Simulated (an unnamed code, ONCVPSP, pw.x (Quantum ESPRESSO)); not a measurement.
## Equation-of-state test of one ONCV potential (oxygen (O))

```json
{
 "Element": "O (Z = 8)",
 "Generator": "ONCVPSP 4.0.1.1 (patched build)",
 "Type": "optimised norm-conserving Vanderbilt (ONCV)",
 "Functional": "PBE",
 "Relativity": "scalar-relativistic",
 "Frozen core": "[He]",
 "Valence charge": "6",
 "Reference configuration": "2s2 2p4",
 "Partial waves": "2s: rc 0.70 bohr, ncon 4, nbas 7, qcut 10.5 1/bohr, 2 projectors, debl 1.8 Ha; 2p: rc 1.60 bohr, ncon 4, nbas 8, qcut 9.6 1/bohr, 2 projectors, debl 0.4 Ha; d scattering state at 0.05 Ha: rc 1.50 bohr, ncon 5, nbas 9, qcut 5.8 1/bohr, 2 projectors, debl 1.9 Ha",
 "Local potential": "polynomial inside 0.70 bohr (lpopt 5, dvloc0 -1 Ha)",
 "Core correction": "Teter function fitted to the true core (icmod 2), fcfact 0.25"
}
```

Atomic tests: cutoffs needed: 43 Ha and 54 Ha (the cutoffs (Ha) at which the residual kinetic energy of the hardest occupied pseudo-wave falls to 1 and 0.1 mHa per electron); ghost test: no bound ghost flagged; GHOST(+) flagged for d at 167.0 eV; largest excitation error: +906 meV (all-electron minus pseudo) for 2s2 2p1, out of 4 test configurations.

Crystal test: fcc O in pw.x 7.5, no spin, 18³ k-points, Fermi–Dirac smearing 0.01 Ry, cutoffs 130/520 Ry. The reference is all-electron LAPW (unnamed code) with the same functional, mesh and smearing; V0 and B0 come from Birch–Murnaghan fits to the pressures at five volumes. Errors are pseudo minus all-electron; Δ is the rms difference of the E(V) curves that follow from these fits, minima aligned, over ±6 % about the mean V0. Mesh and smearing are coarse, so the numbers serve the comparison and aren't converged zero-temperature values; the lattice is a test structure that the element need not adopt. Spin polarisation is left out.

```
V (Å³/atom)  P all-electron (GPa)  P pseudo (GPa)
      7.639                  8.07            7.96
      7.840                  3.82            3.72
      8.041                  0.14            0.06
      8.242                 -3.03           -3.11
      8.443                 -5.77           -5.84
```

All-electron: a0 = 3.181 Å (V0 = 8.05 Å³/atom), B0 = 135.7 GPa.

Pseudopotential: mean pressure error (GPa): -0.09; a0 (Å): 3.181; a0 error (%): -0.02; B0 error (%): -0.0; Δ (meV/atom): 0.2.

Problem. At the middle volume, how do free energy and pressure move when the wave cutoff is lowered (ecutrho kept at four times it)?

Solution.

| cutoff (Ry) | shift of F (meV/atom) | shift of P (GPa) |
| --- | --- | --- |
| 58 | +587.8 | -37.13 |
| 78 | +98.4 | -9.79 |
| 104 | +4.1 | -0.92 |

The run at the middle volume (195 k-points, 6 iterations) took about 17 s on one core of a shared host (Intel(R) Xeon(R) Platinum 8559C, 192 threads, 1488 GiB, load 66).
